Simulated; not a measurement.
# Ni7 slab: levels of theory

The task, for Ni7 slab: compare levels of theory; the runs are relaxing the atoms and single point.

Program: an electronic-structure code. Level of theory: DFT PBE, scalar-relativistic, plane waves, PAW, and further levels as typed in the inputs. These are calculated values, not measurements.

## 1. The structure to begin with

The structure is trigonal, space group P-3m1 (No. 164). Conventional cell: a = 2.492 Å, b = 2.492 Å, c = 30.207 Å, α = 90.00°, β = 90.00°, γ = 120.00°. Ni (site symmetry 3m) is surrounded by 9 Ni at 2.49 Å. Around Ni (site symmetry 3m) lie 12 Ni at 2.49 Å. Around Ni (site symmetry -3m) lie 12 Ni at 2.49 Å.

As a file:

```xyz
7
Lattice="2.4918 0.0000 0.0000 -1.2459 2.1580 0.0000 0.0000 0.0000 30.2075" Properties=species:S:1:pos:R:3 pbc="T T T"
Ni    0.0000    0.0000    9.0000
Ni    0.0000    1.4387   11.0346
Ni    1.2459    0.7193   13.0692
Ni    0.0000    0.0000   15.1037
Ni    0.0000    1.4387   17.1383
Ni    1.2459    0.7193   19.1729
Ni    0.0000    0.0000   21.2075
```

## 2. Relaxing the atoms: Ni7 slab, moments +++++++

File input.yaml:

```yaml
crystal:
  lattice:
    - [2.4918442969, 0.0, 0.0]
    - [-1.2459221485, 2.1580004634, 0.0]
    - [0.0, 0.0, 30.2074940917]
  atoms:
    - { symbol: Ni, position: [0.0, 0.0, 0.2979393118], spin: 0.7 }
    - { symbol: Ni, position: [0.3333333333, 0.6666666667, 0.3652928745], spin: 0.7 }
    - { symbol: Ni, position: [0.6666666667, 0.3333333333, 0.4326464373], spin: 0.7 }
    - { symbol: Ni, position: [0.0, 0.0, 0.5], spin: 0.7 }
    - { symbol: Ni, position: [0.3333333333, 0.6666666667, 0.5673535627], spin: 0.7 }
    - { symbol: Ni, position: [0.6666666667, 0.3333333333, 0.6347071255], spin: 0.7 }
    - { symbol: Ni, position: [0.0, 0.0, 0.7020606882], spin: 0.7 }
  periodic: [true, true, false]
magnetization:
  spin_polarized: true
scf:
  occupations: { method: gaussian, width: 0.05 }
  n_extra_bands: 26
output:
  forces: true
  stress: false
  populations: true
  write_density: true
  write_potential: true
  elf: true
  volumetric_format: npy
kpoints:
  mp_grid: { grid: [18, 18, 1] }
hamiltonian:
  xc: pbe
relax:
  f_tol: 0.01
  max_steps: 100
```

The run is started by

```console
$ dft run input.yaml --threads 8 --pin off --max-ram 24576MiB --backend cpu --events-out ev --progress --plain --runs-dir out
```

What it wrote (excerpt; [...] marks lines left out):

```text
Warning: crystal.periodic: the lattice vector that does not repeat stood 0.000° off the slab's normal, 30.207 Å along it as the deck builds it. The run solves the slab on a vector along the normal, 48.215 Å long, with every atom where it was (on the deck's vector they left 18.00 Å outside [...]
Warning: RAYON_NUM_THREADS=8 ignored (pool sized by the plan → 8); use --threads N
[...]
scf.n_extra_bands = 26 over 63 filled bands (N_el = 126.0): the run solves 89 bands
[...]
Pseudopotentials: kind: paw
Pseudopotential: Ni, paw, valence charge 18, recommended cutoff 420 eV (normal), Ni.paw
Functional definition: PBE
[...]
Crystal: 7 atoms, lattice volume = 259.271 Å³
Basis set: ecut = 420 eV, 4895 PW (Γ), exchange–correlation on 36×36×648 points (8 copies of the dense FFT grid, shifted against one another)
Bands: 89, of which v1, the nominal top of the filled ones, is band 63 counted from 1 (62 counted from 0)
Symmetry: 12 space group operations
Space group: P-3m1 (ITA 164), of the structure as read, at distance tolerance 6.4e-5 Å
Magnetic group: BNS 164.85 (UNI 1315), of the structure as read, at distance tolerance 6.4e-5 Å
k-points: 37 of 324
[...]
Starting moments: Σ|m| = 4.9 μB on 7 of 7 sites
[...]
SCF iter   1: F=—  HF=-40870.863822 eV  |F-HF|=—  |Δ(HF+E_count)|=         —  Δρ=3.39e-2 (↑9.52e-3 ↓3.39e-2)  dr2=5.43e0  dr2_m=5.27e-1  M=5.227 μB ∫|m|=5.531 μB  β_m=0.30  ethr=3.10e-3  ⟨swp⟩=15.5  Hψ=48526  notcnv=0  defer=782
[...]
spin=Collinear: LDOS preconditioning applied to the charge; magnetization (m = ρ↑ − ρ↓) channel mixes plain (no charge-response kernel on spin).
[...]
WARN: The output density's exchange-correlation potential varies sharply where the density is thin. Do not read a vacuum level from v_tot or v_xc, or from such a field of the output density. On a cell that repeats whose density bears no net charge and no dipole along the vacuum's axis use [...]
Fermi energy:    -5.041207 eV
[...]
--- Forces (eV/Å), atoms counted from 1 ---
  atom   1  Ni     0.00000000     0.00000000    -0.00458659
  atom   2  Ni     0.00000000    -0.00000000     0.00365581
  atom   3  Ni    -0.00000000     0.00000000     0.00189261
  atom   4  Ni     0.00000000     0.00000000     0.00000000
  atom   5  Ni     0.00000000    -0.00000000    -0.00189261
  atom   6  Ni    -0.00000000     0.00000000    -0.00365581
  atom   7  Ni    -0.00000000     0.00000000     0.00458659
[...]
--- Band table (eV; the first three rows and the last of 74) ---
[...]
  the weakly bound empty levels are not read free of the cell's end (no_gap_told)
--- Relaxed structure (4 steps of the walk, 4 accepted, 0 SCFs on fresh bases) ---
  F+E_penalty+E_count = -40876.75847974 eV   max|allowed force component| = 4.587e-3 eV/Å
  cell:  # Å, volume = 259.2713 Å³
    - [2.4918442969053274, 2.8867438740705423e-11, 0.0]
    - [-1.2459221484776637, 2.158000463380953, 0.0]
    - [0.0, 0.0, 48.214988179865344]
  atoms:
    - { symbol: Ni, position: [-5.585196838722984e-33, 7.2836841401241825e-19, 0.18768113444250278] }
    - { symbol: Ni, position: [0.3333333333333333, 0.6666666666666667, 0.22912622408349484] }
    - { symbol: Ni, position: [0.6666666666666666, 0.3333333333333333, 0.2711200863189475] }
    - { symbol: Ni, position: [-1.901928541327623e-33, -1.4980585189304386e-33, 0.31325833762533933] }
    - { symbol: Ni, position: [0.3333333333333333, 0.6666666666666667, 0.3553965889317312] }
    - { symbol: Ni, position: [0.6666666666666666, 0.3333333333333333, 0.3973904511671838] }
    - { symbol: Ni, position: [-5.7777898331617076e-34, -7.283684140124222e-19, 0.43883554080817594] }
--- Löwdin populations: 7 sites ---
  site symbol       q [e]    m [muB]
     0     Ni     17.8069     0.7043
     1     Ni     17.7643     0.7018
     2     Ni     17.7796     0.6630
     3     Ni     17.7834     0.6479
     4     Ni     17.7796     0.6630
     5     Ni     17.7643     0.7018
     6     Ni     17.8069     0.7043
  spilling = 0.012024 (of n_electrons = 126.000000)
```

Wall time 60 s (8 threads of AMD EPYC 7R43 (Zen 3), shared host); peak memory 2.1 GiB.

The steps of the relaxation:

| step | energy from step 1 (eV/cell) | largest force component (eV/Å) |
| --- | --- | --- |
| 1 | 0.0000 | 0.1949 |
| 2 | -0.0052 | 0.1153 |
| 3 | -0.0078 | 0.0046 |
| 4 | -0.0078 | 0.0046 |

Step 1 is the start.

|  | before | after | change |
| --- | --- | --- | --- |
| a (Å) | 2.492 | 2.492 | +0.0 % |
| b (Å) | 2.492 | 2.492 | -0.0 % |
| γ (°) | 120.00 | 120.00 | -0.0 % |
| thickness between outer atoms (Å) | 12.207 | 12.109 | -0.8 % |

The sheet is isolated along c: the input cuts the Coulomb interaction between periodic copies.

Site by site:

```
atom  moment in the atom's sphere (μB)  Löwdin electrons
 Ni1                              0.71             17.81
 Ni2                              0.71             17.76
 Ni3                              0.67             17.78
 Ni4                              0.66             17.78
 Ni5                              0.67             17.78
 Ni6                              0.71             17.76
 Ni7                              0.71             17.81
```

The Löwdin counts miss 1.52 of the 126 electrons, which the atomic orbitals do not span, so they are no charges.

Density in a lattice plane of the grid's cell (edges 2.49 and 48.21 Å, at 0.000 of the third edge), which holds Ni.

Ten even steps from ' ' (0.00 e/Å³) to '@' (6.68 e/Å³):
```
            
            
            
            
            
            
            
            
            
            
@@--      --
    ..::..  
    ......  
++::      ::
            
##::      ::
            
            
            
            
```
Columns run along the first of these edges and rows up along the second, over one cell in 6 and 20 even steps from the bottom left corner. Atoms in the plane (fractional): Ni at (1.00, 0.19), Ni at (1.00, 0.31), Ni at (1.00, 0.44).

ELF in the same plane.

Ten even steps from '0' (0.00) to '9' (0.34):
```
000000
000000
000000
000000
000000
000000
000000
000000
000000
000000
975857
965656
965656
865756
777677
875757
223332
000000
000000
000000
```
Columns run along the first of these edges and rows up along the second, over one cell in 6 and 20 even steps from the bottom left corner. Atoms in the plane (fractional): Ni at (1.00, 0.19), Ni at (1.00, 0.31), Ni at (1.00, 0.44).

Both are smooth fields of the valence electrons: close to the nuclei they are not physical.

Spin density (up less down) in a lattice plane of the grid's cell (edges 2.49 and 48.21 Å, at 0.000 of the third edge), which holds Ni.

Ten even steps from ' ' (-0.01 e/Å³) to '@' (0.38 e/Å³):
```
            
            
            
            
            
            
            
            
            
            
@@--      --
      ..    
      ..    
==..      ..
            
##::      ::
            
            
            
            
```
Columns run along the first of these edges and rows up along the second, over one cell in 6 and 20 even steps from the bottom left corner. Atoms in the plane (fractional): Ni at (1.00, 0.19), Ni at (1.00, 0.31), Ni at (1.00, 0.44).

## 3. Single point: LDA

It takes the final geometry of step 2.

File input.yaml:

```yaml
crystal:
  lattice:
    - [2.4918442969, 0.0, 0.0]
    - [-1.2459221485, 2.1580004634, 0.0]
    - [0.0, 0.0, 48.2149881799]
  atoms:
    - { symbol: Ni, position: [0.0, 0.0, 0.1876811344], spin: 0.7 }
    - { symbol: Ni, position: [0.3333333333, 0.6666666667, 0.2291262241], spin: 0.7 }
    - { symbol: Ni, position: [0.6666666667, 0.3333333333, 0.2711200863], spin: 0.7 }
    - { symbol: Ni, position: [0.0, 0.0, 0.3132583376], spin: 0.7 }
    - { symbol: Ni, position: [0.3333333333, 0.6666666667, 0.3553965889], spin: 0.7 }
    - { symbol: Ni, position: [0.6666666667, 0.3333333333, 0.3973904512], spin: 0.7 }
    - { symbol: Ni, position: [0.0, 0.0, 0.4388355408], spin: 0.7 }
  periodic: [true, true, false]
magnetization:
  spin_polarized: true
scf:
  occupations: { method: gaussian, width: 0.05 }
  n_extra_bands: 26
output:
  eigenvalues: true
  populations: true
kpoints:
  mp_grid: { grid: [18, 18, 1] }
hamiltonian:
  xc: lda
```

The run is started by

```console
$ dft run input.yaml --threads 8 --pin off --max-ram 24576MiB --backend cpu --events-out ev --progress --plain --runs-dir out
```

What it wrote (excerpt; [...] marks lines left out):

```text
Warning: RAYON_NUM_THREADS=8 ignored (pool sized by the plan → 8); use --threads N
scf.n_extra_bands = 26 over 63 filled bands (N_el = 126.0): the run solves 89 bands
[...]
[... 2 set-up lines as earlier in the session ...]
Functional definition: SPW92
[...]
Crystal: 7 atoms, lattice volume = 259.271 Å³
Basis set: ecut = 420 eV, 4895 PW (Γ)
Bands: 89, of which v1, the nominal top of the filled ones, is band 63 counted from 1 (62 counted from 0)
[... 2 set-up lines as earlier in the session ...]
Magnetic group: BNS 164.85 (UNI 1315), of the structure as read, at distance tolerance 6.4e-5 Å
k-points: 37 of 324
[...]
Starting moments: Σ|m| = 4.9 μB on 7 of 7 sites
[...]
Absolute magnetization: 5.0133 μB (∫|ρ↑−ρ↓|, with the PAW one-centre terms)
Spin contamination: 0.0420 ħ² per cell (⟨S²⟩ above its minimum at these occupations)
Per-site moments (μB) at R_I (Å): [(0.6914505353442103, 1.0156939239207898), (0.6945583119135824, 1.0156939239207898), (0.6533284182083912, 1.0245713416922617), (0.6416345944677733, 1.0269136267837378), (0.6533284182083915, 1.0245713416922617), (0.6945583119135831, 1.0156939239207898), [...]
Free energy (F): -40411.617264 eV
[...]
E sigma→0 (E₀):  -40411.609025 eV
Entropy (-TS):   -0.016477 eV (-2.354 meV/atom)
Fermi energy:    -5.449251 eV
[...]
--- Band table (eV; the first three rows and the last of 74) ---
[...]
  ° read free of the cell's end (the report's vacuum.weakly_bound_levels)
--- Löwdin populations: 7 sites ---
  site symbol       q [e]    m [muB]
     0     Ni     17.8106     0.6877
     1     Ni     17.7674     0.6885
     2     Ni     17.7830     0.6485
     3     Ni     17.7853     0.6354
     4     Ni     17.7830     0.6485
     5     Ni     17.7674     0.6885
     6     Ni     17.8106     0.6877
  spilling = 0.011847 (of n_electrons = 126.000000)
```

It took 1.9 min on 8 threads of AMD EPYC 7R43 (Zen 3), shared host; peak memory 4.2 GiB.

Per atom:

| atom | moment in the atom's sphere (μB) | Löwdin electrons |
| --- | --- | --- |
| Ni1 | 0.69 | 17.81 |
| Ni2 | 0.69 | 17.77 |
| Ni3 | 0.65 | 17.78 |
| Ni4 | 0.64 | 17.79 |
| Ni5 | 0.65 | 17.78 |
| Ni6 | 0.69 | 17.77 |
| Ni7 | 0.69 | 17.81 |

The Löwdin counts miss 1.49 of the 126 electrons, which the atomic orbitals do not span, so they are no charges.

## 4. Single point: PBE

It takes the final geometry of step 2.

Changes to input.yaml since step 3:

```diff
@@ -25,2 +25,2 @@
 hamiltonian:
-  xc: lda
+  xc: pbe
```

The run is started by

```console
$ dft run input.yaml --threads 8 --pin off --max-ram 24576MiB --backend cpu --events-out ev --progress --plain --runs-dir out
```

What it wrote (excerpt; [...] marks lines left out):

```text
Warning: RAYON_NUM_THREADS=8 ignored (pool sized by the plan → 8); use --threads N
scf.n_extra_bands = 26 over 63 filled bands (N_el = 126.0): the run solves 89 bands
[...]
[... 3 set-up lines as earlier in the session ...]
[...]
Crystal: 7 atoms, lattice volume = 259.271 Å³
Basis set: ecut = 420 eV, 4895 PW (Γ)
Bands: 89, of which v1, the nominal top of the filled ones, is band 63 counted from 1 (62 counted from 0)
[... 2 set-up lines as earlier in the session ...]
Magnetic group: BNS 164.85 (UNI 1315), of the structure as read, at distance tolerance 6.4e-5 Å
k-points: 37 of 324
[...]
Starting moments: Σ|m| = 4.9 μB on 7 of 7 sites
[...]
Absolute magnetization: 5.2704 μB (∫|ρ↑−ρ↓|, with the PAW one-centre terms)
Spin contamination: 0.0639 ħ² per cell (⟨S²⟩ above its minimum at these occupations)
Per-site moments (μB) at R_I (Å): [(0.7131472529579281, 1.0156939239207898), (0.711546445750595, 1.0156939239207898), (0.6725592567992128, 1.0245713416922617), (0.6579970069254986, 1.0269136267837378), (0.6725592567992142, 1.0245713416922617), (0.7115464457505951, 1.0156939239207898), [...]
Free energy (F): -40876.758482 eV
[...]
E sigma→0 (E₀):  -40876.751017 eV
Entropy (-TS):   -0.014930 eV (-2.133 meV/atom)
Fermi energy:    -5.041068 eV
[...]
--- Band table (eV; the first three rows and the last of 74) ---
[...]
  ° read free of the cell's end (the report's vacuum.weakly_bound_levels)
--- Löwdin populations: 7 sites ---
  site symbol       q [e]    m [muB]
     0     Ni     17.8069     0.7043
     1     Ni     17.7643     0.7018
     2     Ni     17.7796     0.6630
     3     Ni     17.7834     0.6479
     4     Ni     17.7796     0.6630
     5     Ni     17.7643     0.7018
     6     Ni     17.8069     0.7043
  spilling = 0.012024 (of n_electrons = 126.000000)
```

Wall time 27 s (8 threads of AMD EPYC 7R43 (Zen 3), shared host); peak memory 1.9 GiB.

By site:

```
atom  moment in the atom's sphere (μB)  Löwdin electrons
 Ni1                              0.71             17.81
 Ni2                              0.71             17.76
 Ni3                              0.67             17.78
 Ni4                              0.66             17.78
 Ni5                              0.67             17.78
 Ni6                              0.71             17.76
 Ni7                              0.71             17.81
```

The Löwdin counts miss 1.52 of the 126 electrons, which the atomic orbitals do not span, so they are no charges.

## 5. Single point: r2SCAN

It takes the final geometry of step 2.

Changes to input.yaml since step 4:

```diff
@@ -22,2 +22,6 @@
   populations: true
+  write_density: true
+  write_potential: true
+  elf: true
+  volumetric_format: npy
 kpoints:
@@ -25,2 +29,2 @@
 hamiltonian:
-  xc: pbe
+  xc: r2scan
```

The run is started by

```console
$ dft run input.yaml --threads 8 --pin off --max-ram 24576MiB --backend cpu --events-out ev --progress --plain --runs-dir out
```

What it wrote (excerpt; [...] marks lines left out):

```text
Warning: RAYON_NUM_THREADS=8 ignored (pool sized by the plan → 8); use --threads N
scf.n_extra_bands = 26 over 63 filled bands (N_el = 126.0): the run solves 89 bands
[...]
[... 1 set-up line as earlier in the session ...]
Pseudopotential: Ni, paw, valence charge 18, recommended cutoff 500 eV (meta_gga), Ni.paw
Functional definition: r2SCAN
[...]
Crystal: 7 atoms, lattice volume = 259.271 Å³
Basis set: ecut = 500 eV, 6649 PW (Γ), exchange–correlation on 80×80×1440 points (64 copies of the dense FFT grid, shifted against one another)
Bands: 89, of which v1, the nominal top of the filled ones, is band 63 counted from 1 (62 counted from 0)
[... 2 set-up lines as earlier in the session ...]
Magnetic group: BNS 164.85 (UNI 1315), of the structure as read, at distance tolerance 6.4e-5 Å
k-points: 37 of 324
[...]
Starting moments: Σ|m| = 4.9 μB on 7 of 7 sites
[...]
WARN: The output density's exchange-correlation potential varies sharply where the density is thin. Do not read a vacuum level from v_tot or v_xc, or from such a field of the output density. On a cell that repeats whose density bears no net charge and no dipole along the vacuum's axis use [...]
Magnetization: 5.4914 μB (65.7457 up, 60.2543 down)
Absolute magnetization: 6.7381 μB (∫|ρ↑−ρ↓|, with the PAW one-centre terms)
Spin contamination: 0.1933 ħ² per cell (⟨S²⟩ above its minimum at these occupations)
Per-site moments (μB) at R_I (Å): [(0.8684719525649636, 1.0156939239207898), (0.8931841422866147, 1.0156939239207898), (0.8128233592474532, 1.0245713416922617), (0.8088308962640821, 1.0269136267837378), (0.8128233592474537, 1.0245713416922617), (0.8931841422866148, 1.0156939239207898), [...]
Free energy (F): -40915.559988 eV
[...]
E sigma→0 (E₀):  -40915.556079 eV
Entropy (-TS):   -0.007818 eV (-1.117 meV/atom)
Fermi energy:    -4.835630 eV
[...]
--- Band table (eV; the first three rows and the last of 74) ---
[...]
  ° read free of the cell's end (the report's vacuum.weakly_bound_levels)
--- Löwdin populations: 7 sites ---
  site symbol       q [e]    m [muB]
     0     Ni     17.8044     0.8647
     1     Ni     17.7404     0.8856
     2     Ni     17.7860     0.7977
     3     Ni     17.7794     0.7818
     4     Ni     17.7860     0.7977
     5     Ni     17.7404     0.8856
     6     Ni     17.8044     0.8647
  spilling = 0.012373 (of n_electrons = 126.000000)
```

It took 83 s on 8 threads of AMD EPYC 7R43 (Zen 3), shared host; peak memory 3.5 GiB.

Site by site:

```
atom  moment in the atom's sphere (μB)  Löwdin electrons
 Ni1                              0.87             17.80
 Ni2                              0.89             17.74
 Ni3                              0.81             17.79
 Ni4                              0.81             17.78
 Ni5                              0.81             17.79
 Ni6                              0.89             17.74
 Ni7                              0.87             17.80
```

The Löwdin counts miss 1.56 of the 126 electrons, which the atomic orbitals do not span, so they are no charges.

Density in a lattice plane of the grid's cell (edges 2.49 and 48.21 Å, at 0.000 of the third edge), which holds Ni.

Ten even steps from '0' (0.00 e/Å³) to '9' (6.43 e/Å³):
```
000000
000000
000000
000000
000000
000000
000000
000000
000000
000000
930003
001210
001110
520002
000000
730003
000000
000000
000000
000000
```
Columns run along the first of these edges and rows up along the second, over one cell in 6 and 20 even steps from the bottom left corner. Atoms in the plane (fractional): Ni at (0.00, 0.19), Ni at (0.00, 0.31), Ni at (0.00, 0.44).

ELF in the same plane.

Ten even steps from '0' (0.00) to '9' (0.35):
```
000000
000000
000000
000000
000000
000000
000000
000000
000000
000000
975857
965756
965656
765756
776667
775757
123332
000000
000000
000000
```
Columns run along the first of these edges and rows up along the second, over one cell in 6 and 20 even steps from the bottom left corner. Atoms in the plane (fractional): Ni at (0.00, 0.19), Ni at (0.00, 0.31), Ni at (0.00, 0.44).

Both are smooth fields of the valence electrons: close to the nuclei they are not physical.

Spin density (up less down) in a lattice plane of the grid's cell (edges 2.49 and 48.21 Å, at 0.000 of the third edge), which holds Ni.

Ten even steps from '0' (-0.02 e/Å³) to '9' (0.75 e/Å³):
```
000000
000000
000000
000000
000000
000000
000000
000000
000000
000000
910001
000000
000000
310001
000000
710001
000000
000000
000000
000000
```
Columns run along the first of these edges and rows up along the second, over one cell in 6 and 20 even steps from the bottom left corner. Atoms in the plane (fractional): Ni at (0.00, 0.19), Ni at (0.00, 0.31), Ni at (0.00, 0.44).

## 6. Summary of results

```
step   level  energy above the lowest (eV)  gap on the mesh (eV)  moment (μB/cell)  largest site moment (μB)     time
   2     PBE                         0.000                  0.00              4.55                      0.71     60 s
   3     LDA                           n/a                  0.00              4.50                      0.69  1.9 min
   4     PBE                         0.000                  0.00              4.55                      0.71     27 s
   5  r2SCAN                           n/a                  0.00              5.49                      0.89     83 s
```

Energies compare only among runs of one formula, size, charge, level and basis; each such set counts from its lowest member.

All levels find no gap on the mesh. Other magnetic orders or occupations could lie lower; they were not searched in full.
